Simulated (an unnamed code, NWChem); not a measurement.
# Computed against measured: dipole moment

8 molecules; the dipole moment in D, computed less measured. Shapes, held fixed at every level: PBE0-D4/def2-TZVP. No vibrational averaging. Dipoles are compared by magnitude; molecules under 1 D, whose direction can flip, are left out. Programs: unnamed code, NWChem 7.3.0. Measured values: NIST CCCBDB.

Levels: A = HF/aug-cc-pVDZ; B = r2SCAN-D4/def2-TZVPP; C = B3LYP-D4/def2-TZVPP.

```json
{"molecule": "C2H2O (SMILES C=C=O)", "measured": "1.42", "A": "+0.35", "B": "-0.01", "C": "+0.03"}
{"molecule": "CH2F2 (difluoromethane)", "measured": "1.97", "A": "+0.21", "B": "-0.17", "C": "-0.10"}
{"molecule": "C2H2F2 (vinylidene fluoride)", "measured": "1.38", "A": "+0.12", "B": "-0.34", "C": "-0.21"}
{"molecule": "CH4O (methanol)", "measured": "1.70", "A": "+0.07", "B": "-0.10", "C": "-0.06"}
{"molecule": "CH5N (methylamine)", "measured": "1.31", "A": "+0.07", "B": "-0.03", "C": "-0.01"}
{"molecule": "C2H5F (SMILES CCF)", "measured": "1.96", "A": "+0.16", "B": "-0.13", "C": "-0.09"}
{"molecule": "C2H5N (N-methylmethanimine)", "measured": "1.53", "A": "+0.21", "B": "-0.10", "C": "-0.06"}
{"molecule": "C3H6O (acetone)", "measured": "2.88", "A": "+0.51", "B": "+0.09", "C": "+0.11"}
```

(1) Sum up the errors.

## Answers

(1) 
```json
{"level": "HF/aug-cc-pVDZ", "kind": "Hartree–Fock", "mean error": "+0.212", "mean absolute error": "0.212", "worst case": "C3H6O"}
{"level": "r2SCAN-D4/def2-TZVPP", "kind": "meta-GGA", "mean error": "-0.099", "mean absolute error": "0.121", "worst case": "C2H2F2"}
{"level": "B3LYP-D4/def2-TZVPP", "kind": "global hybrid", "mean error": "-0.049", "mean absolute error": "0.084", "worst case": "C2H2F2"}
```

On this set B3LYP-D4/def2-TZVPP has the smallest mean absolute error and HF/aug-cc-pVDZ the largest. HF/aug-cc-pVDZ is too high in 8 of 8; r2SCAN-D4/def2-TZVPP is too low in 7 of 8; B3LYP-D4/def2-TZVPP is too low in 6 of 8. The levels differ in basis as well as in method. The set is small.

Wall-clock times: B3LYP-D4/def2-TZVPP single point in the unnamed code (8 runs, 5 to 10 atoms), 0.65 to 4.8 s each on 2 threads; r2SCAN-D4/def2-TZVPP single point in the unnamed code (8 runs, 5 to 10 atoms), 0.9 to 6 s each on 2 threads; PBE0-D4/def2-TZVP vibrational analysis in the unnamed code (8 runs, 5 to 10 atoms), 7 s to 2.3 min each on 2 threads. They ran on various AMD EPYC and Intel Xeon processors (where recorded). Each time covers all that its run computed. Some hosts were shared with other jobs. The unnamed code was a development build.
